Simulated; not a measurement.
System: WOF₂, 4 atoms in the cell.

These are results of a development build, PBE+U, plane waves, PAW datasets (generated soft set 1), not measurements.

Cutoff 420 eV; k-mesh 2×2×2 Γ-centred; Fermi–Dirac smearing of 0.15 eV; starting moments W1 2 μB; no spin–orbit coupling; U(eff) = 3 eV on W d (Dudarev, atomic projectors).

```xyz
4
Lattice="4.1108 0.0084 -0.0404 0.0084 3.9259 -0.0102 -0.0404 -0.0102 4.0298" Properties=species:S:1:pos:R:3:forces:R:3 pbc="T T T" pressure_GPa=2.06
W     1.0107    2.5978    0.8950   -0.0958    0.2153   -3.2782
O     3.1136    2.6301    0.7162   -0.0044   -0.1660    0.6656
F     0.9824    4.5640    0.9266    0.1062   -0.0128    0.0308
F     1.0773    2.5989    2.7739   -0.0059   -0.0108    2.6137
```

Forces are in eV/Å.

```json
{"Largest force": "3.287 eV/Å on W1", "Smearing term TS": "13.0 meV/atom", "Net moment": "1.94 μB", "Valence electrons": "34", "Irreducible k-points": "8", "CPU time": "roughly 23 core-seconds on a shared host"}
```

The stress includes the program's correction for the finite plane-wave basis.

The k-mesh is coarse, so these values belong to this mesh and can lie far from the converged ones. The program warned that the forces were not fully converged. The cell is a model and need not be the structure known for this compound. With open shells the self-consistent state may not be the lowest one.
